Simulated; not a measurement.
## V₂O₅: stable or not

The structure comes from a generated guess, relaxed at this level; another structure or a mixture of phases may lie lower.

All numbers below come from DFT PBE, scalar-relativistic, plane waves, PAW. Cutoff 420 eV, Γ-centred 6×6×6 mesh (7-atom cell), Gaussian smearing of 0.02 eV, no spin polarisation.

```
V O
1.0
     5.89950    0.00000    0.00000
    -2.94975    5.10912    0.00000
     0.00000    0.00000    4.86022
V O
2 5
Direct
  0.33333 0.66667 0.38068
  0.66667 0.33333 0.38068
  0.33333 0.66667 0.05413
  0.00000 0.50000 0.48980
  0.50000 0.50000 0.48980
  0.50000 0.00000 0.48980
  0.66667 0.33333 0.05413
```

The zero of energy is the elements' standard structures at the same level (O₂ as a molecule); no fitted shifts are applied.

Q: These tests were run: energy against the elements; phonons on a 1×1×2 q mesh. What do they show?

A:

| test | result |
| --- | --- |
| energy against the elements | −2.320 eV/atom |
| phonons on a 1×1×2 q mesh | no imaginary mode on the mesh, but the interpolation dips to 96i cm⁻¹ between its points |

It fails none of these tests outright. Other phases of the system weren't compared here, so this isn't yet thermodynamic stability. Undecided within the accuracy: phonons on a 1×1×2 q mesh.

Weakly bound directions are ill-defined at this level, which has no dispersion term. No Hubbard U is applied to the 3d shell of V. Trial moments died out on the coarse mesh, so the last step has no spin; another magnetic start might hold. The run for the phonons used a 6×6×6 k mesh.

Wall times, where recorded: PBE single point (7 atoms), 30 s; PBE cell relaxation (2 runs, 7 atoms), 2.5 to 3.4 min each; PBE phonon run, 26 min. They ran on one thread of Arm Neoverse V2. Launch command: `dft run input.yaml --threads 1 --pin off --max-ram 2560MiB --backend cpu --events-out ev --progress --plain --runs-dir out`. Each time covers all that its run computed. The hosts were shared, and the program was a development build.
